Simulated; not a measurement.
Elements on the sites of an ideal caesium chloride lattice, at a guessed lattice constant:

```
Si Co Pd
1.0
     0.00000   -5.62339    0.00000
     5.62339    0.00000    2.81170
    -2.81170    0.00000    5.62339
Si Co Pd
10 5 5
Direct
  0.25000 0.30000 0.10000
  0.25000 0.50000 0.50000
  0.25000 0.70000 0.90000
  0.75000 0.30000 0.10000
  0.75000 0.50000 0.50000
  0.75000 0.70000 0.90000
  0.25000 0.90000 0.30000
  0.25000 0.10000 0.70000
  0.75000 0.90000 0.30000
  0.75000 0.10000 0.70000
  0.50000 0.00000 0.00000
  0.50000 0.40000 0.80000
  0.00000 0.00000 0.00000
  0.00000 0.40000 0.80000
  0.50000 0.80000 0.60000
  0.50000 0.20000 0.40000
  0.00000 0.20000 0.40000
  0.50000 0.60000 0.20000
  0.00000 0.60000 0.20000
  0.00000 0.80000 0.60000
```

Cell and atoms were relaxed without symmetry on coarser meshes and computed once more. Level of theory: DFT PBE, scalar-relativistic, plane waves, PAW.

Settings: cutoff 420 eV, Γ-centred mesh 6×5×5 on the computed 20-atom cell, Gaussian smearing of 0.10 eV; no spin polarisation.

The relaxation ran on 3×2×2 (shifted) and then 4×3×3 k points with a smearing of 0.1 eV, from sites shaken by 0.02 Å.

Task: What does the relaxation give?

Result: A volume of 12.74 Å³/atom and no gap on the mesh. It lies 0.41 eV/atom below the elements' standard states (static lattices, no corrections for gases). The atoms leave their sites by 0.64 Å (root mean square) and 0.81 Å at most, and the cell stretches by up to 13.6 % at fixed volume, so the lattice hasn't survived.

```xyz
20
Lattice="0.1037 -5.4189 -0.3339 6.1435 0.0629 2.5503 -3.6020 0.3681 6.1837" Properties=species:S:1:pos:R:3 pbc="T T T"
Si    1.5307   -0.9376    0.6481
Si    1.1582   -1.6660    4.8768
Si    0.7706   -1.0465    7.6079
Si    1.0441   -3.6755    1.1904
Si    1.8913   -4.2942    4.0359
Si    1.4015   -3.4615    6.7031
Si    4.1536   -0.6463    4.2671
Si   -1.4368   -1.2394    4.2992
Si    4.7068   -3.2362    3.5082
Si   -2.0089   -3.9830    4.7875
Co    2.8078   -2.1312    8.1015
Co   -0.7047   -2.3960    6.1697
Co    5.7874   -5.0875    2.4241
Co   -0.0681    0.1768    5.6954
Co    3.2698   -2.6321    5.3234
Pd   -0.2226   -3.1686    3.3292
Pd    0.3759   -0.3432    2.7966
Pd    2.4344   -2.2489    2.7581
Pd    3.1571   -4.8745    1.9052
Pd    2.6504   -0.0353    6.2521
```

The final mesh leaves forces up to 0.05 eV/Å and stresses up to 0.3 GPa: the relaxation ran on a coarser mesh, so the cell's shape, its bonds and its energy belong partly to that mesh.

Spin polarisation was left out, and a magnetic state may lie lower.

Cost: 2 runs of about 25 core-minutes in all (earlier runs that led there not counted), on AMD EPYC 9R45 (Zen 5) (shared hosts).